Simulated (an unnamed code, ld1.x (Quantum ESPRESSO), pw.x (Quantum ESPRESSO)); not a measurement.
## From atom to crystal: PAW potential for hydrogen (H)

```
Element                 : hydrogen
Generator               : ld1.x (Quantum ESPRESSO) 7.5
Type                    : PAW
Functional              : PBEsol
Relativity              : scalar-relativistic
Frozen core             : none
Valence charge          : 1
Reference configuration : 1s1
Partial waves           : 1s (bound): rcut 1.35, rcutus 1.50 bohr; 1s channel at 0.85 Ry: rcut 1.35, rcutus 1.50 bohr; 2p channel at 0.05 Ry: rcut 1.15, rcutus 1.45 bohr; 2p channel at 1.8 Ry: rcut 1.15, rcutus 1.45 bohr
Local potential         : all-electron potential smoothed inside 1.45 bohr (lloc = -2)
Core correction         : none
Augmentation charge     : PSQ, inside the norm-conserving radii
```

Atomic tests: cutoffs needed: 12 Ry and 18 Ry (the cutoffs (Ry, on a coarse ladder) from which the occupation-weighted sum of valence levels, in a spherical-Bessel basis at the reference potential, stays within 10 and 1 mRy of its value at 400 Ry); ghost test: no extra level below or beside the all-electron valence levels (s, p, d, f tested) (spherical-Bessel basis up to 400 Ry, 20 bohr box); lowest eigenvalue of the overlap operator: 0.89 (s channel).

Crystal test: fcc H in pw.x 7.5, no spin, 18³ k-points, Fermi–Dirac smearing 0.01 Ry, cutoffs 40/360 Ry. The reference is all-electron LAPW (unnamed code) with the same functional, mesh and smearing; V0 and B0 come from Birch–Murnaghan fits to the pressures at five volumes. Errors are pseudo minus all-electron; Δ is the rms difference of the E(V) curves that follow from these fits, minima aligned, over ±6 % about the mean V0. Mesh and smearing are coarse, so the numbers serve the comparison and aren't converged zero-temperature values; the lattice is a test structure that the element need not adopt.

All-electron: a0 = 2.267 Å (V0 = 2.91 Å³/atom), B0 = 114.1 GPa.

Q: How far does the potential miss the all-electron equation of state?

A: mean pressure error (GPa): +1.11; a0 (Å): 2.275; a0 error (%): +0.32; B0 error (%): +0.2; Δ (meV/atom): 0.7.

```json
{"V (Å³/atom)": "2.771", "P all-electron (GPa)": "6.23", "P pseudo (GPa)": "7.54"}
{"V (Å³/atom)": "2.844", "P all-electron (GPa)": "2.90", "P pseudo (GPa)": "4.10"}
{"V (Å³/atom)": "2.917", "P all-electron (GPa)": "-0.10", "P pseudo (GPa)": "0.99"}
{"V (Å³/atom)": "2.990", "P all-electron (GPa)": "-2.80", "P pseudo (GPa)": "-1.79"}
{"V (Å³/atom)": "3.063", "P all-electron (GPa)": "-5.23", "P pseudo (GPa)": "-4.30"}
```

Q: At the middle volume, how do free energy and pressure move when the wave cutoff is lowered (ecutrho held at 360 Ry)?

A:

```csv
cutoff (Ry),shift of F (meV/atom),shift of P (GPa)
18,+12.8,-3.09
24,+2.0,-0.38
32,+0.6,-0.06
```

Input at the middle volume:

```
&control
  calculation='scf', prefix='x', pseudo_dir='./', outdir='./tmp', tstress=.true., disk_io='none'
/
&system
  ibrav=0, nat=1, ntyp=1, ecutwfc=40, ecutrho=360, nbnd=7,
  occupations='smearing', smearing='fd', degauss=0.01
/
&electrons
  conv_thr=1e-09, mixing_beta=0.4, electron_maxstep=70
/
ATOMIC_SPECIES
H 1.0 H.UPF
CELL_PARAMETERS angstrom
  0.00000000 1.13405855 1.13405855
  1.13405855 0.00000000 1.13405855
  1.13405855 1.13405855 0.00000000
ATOMIC_POSITIONS crystal
H 0.0000 0.0000 0.0000
K_POINTS automatic
18 18 18 0 0 0
```

```bash
pw.x < H.scf.in > H.scf.out
```

Lines of the output:

```
Message from routine setup:
     using ibrav=0 with symmetry is DISCOURAGED, use correct ibrav instead
     lattice parameter (alat)  =       3.0307  a.u.
     unit-cell volume          =      19.6849 (a.u.)^3
     number of electrons       =         1.00
     number of Kohn-Sham states=            7
     kinetic-energy cutoff     =      40.0000  Ry
     charge density cutoff     =     360.0000  Ry
     scf convergence threshold =      1.0E-09
     Exchange-correlation= SLA  PW   PSX  PSC
     number of k points=   195  Fermi-Dirac smearing, width (Ry)=  0.0100
     iteration #  1     ecut=    40.00 Ry     beta= 0.40
     total energy              =      -1.07113101 Ry
     estimated scf accuracy    <       0.00001026 Ry
     iteration #  2     ecut=    40.00 Ry     beta= 0.40
     total energy              =      -1.07113593 Ry
     estimated scf accuracy    <       0.00000358 Ry
     iteration #  3     ecut=    40.00 Ry     beta= 0.40
     total energy              =      -1.07113631 Ry
     estimated scf accuracy    <          7.6E-09 Ry
     iteration #  4     ecut=    40.00 Ry     beta= 0.40
     total energy              =      -1.07113632 Ry
     estimated scf accuracy    <          3.3E-09 Ry
     iteration #  5     ecut=    40.00 Ry     beta= 0.40
     the Fermi energy is     4.0542 ev
!    total energy              =      -1.07113632 Ry
     estimated scf accuracy    <          1.5E-11 Ry
     smearing contrib. (-TS)   =      -0.00044629 Ry
     convergence has been achieved in   5 iterations
          total   stress  (Ry/bohr**3)                   (kbar)     P=        9.95
     Message from routine punch:
     Nothing written, as per user request (disk_io='none')
```

The run at the middle volume (195 k-points, 5 iterations) took about 1.9 s on one core of a shared host (Neoverse-V1, 32 threads, 247 GiB, load 30).
